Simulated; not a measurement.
Si2Sn, ordered on the diamond lattice (P3m1) with 6 atoms a cell, relaxed with r2SCAN. Space group P3m1 (No. 156), trigonal; conventional cell a = 4.120 Å, c = 10.102 Å, 24.75 Å³ an atom. Si is surrounded by 3 Si at 2.48 Å and 1 Sn at 2.61 Å; Si is surrounded by 1 Si at 2.35 Å and 3 Sn at 2.55 Å; Si is surrounded by 4 Sn at 2.55–2.59 Å; Si is surrounded by 4 Si at 2.35–2.48 Å; Sn is surrounded by 4 Si at 2.55–2.59 Å; Sn is surrounded by 4 Si at 2.55–2.61 Å.

```cif
data_structure
_symmetry_space_group_name_H-M 'P3m1'
_symmetry_Int_Tables_number 156
_cell_length_a 4.1203
_cell_length_b 4.1203
_cell_length_c 10.1019
_cell_angle_alpha 90.000
_cell_angle_beta 90.000
_cell_angle_gamma 120.000
_cell_volume 148.53
loop_
_atom_site_label
_atom_site_type_symbol
_atom_site_symmetry_multiplicity
_atom_site_Wyckoff_symbol
_atom_site_fract_x
_atom_site_fract_y
_atom_site_fract_z
_atom_site_occupancy
Si1 Si 1 a 0.00000 0.00000 0.98422 1
Si2 Si 1 c 0.66667 0.33333 0.68292 1
Si3 Si 1 b 0.33333 0.66667 0.33442 1
Si4 Si 1 c 0.66667 0.33333 0.91519 1
Sn1 Sn 1 b 0.33333 0.66667 0.59079 1
Sn2 Sn 1 a 0.00000 0.00000 0.24246 1
```

3 runs of a PAW code on this cell differ in the functional (and in the settings that go with it). Levels are in eV from each run's valence top; v1 is the last filled band, c1 the first empty one.

Run A, mean stress +1.5 GPa (compression positive):
```tsv
point	v5	v3	v1	c1	c2	c3
Γ	-0.85	-0.34	0.00	0.11	1.28	1.33
M	-3.10	-2.80	-1.70	0.37	0.58	1.51
K	-4.14	-2.45	-2.08	1.17	1.17	1.43
```

Run B, mean stress -0.3 GPa (compression positive):
```tsv
point	v5	v3	v1	c1	c2	c3
Γ	-0.92	-0.33	0.00	0.64	1.93	2.07
M	-3.39	-3.03	-1.85	0.87	1.07	2.08
K	-4.53	-2.69	-2.26	1.72	1.73	1.97
```

Run C, mean stress 0.0 GPa (compression positive):
```tsv
point	v5	v3	v1	c1	c2	c3
Γ	-0.90	-0.33	0.00	0.34	1.60	1.74
M	-3.27	-2.93	-1.80	0.54	0.75	1.74
K	-4.32	-2.59	-2.20	1.37	1.37	1.64
```

Question: Match the runs to PBE, r2SCAN, HSE06.

Answer: A is PBE, B is HSE06, C is r2SCAN. In order of the gap: PBE 0.10, r2SCAN 0.34, HSE06 0.64 eV.

All values are calculated for a non-magnetic cell, which may be hypothetical.

No spin-orbit coupling is included; it can move band edges with weight on the heavy atoms by tenths of an eV.

The stress of a hybrid is loosely converged in these runs.

Gaps or overlaps of about a tenth of an eV are at the limit of these meshes: between the points read a gap can be smaller or closed.

The meshes of the hybrids are coarse, so their gaps aren't converged to the digits shown.

Wall times with 6 atoms in the input: PBE band structure, 3.2 s; r2SCAN single point, 4.6 s; r2SCAN relaxation, 5.7 s; PBE relaxation, 15 s; HSE06 single point, 41 s. They ran on 4 threads of AMD EPYC 9R45 (Zen 5). Launch command: `dft run input.yaml --threads 4 --pin off --max-ram 6451MiB --backend cpu --events-out ev --progress --plain --runs-dir out`. Each time covers all that its run computed. The hosts were shared, and the program was a development build.
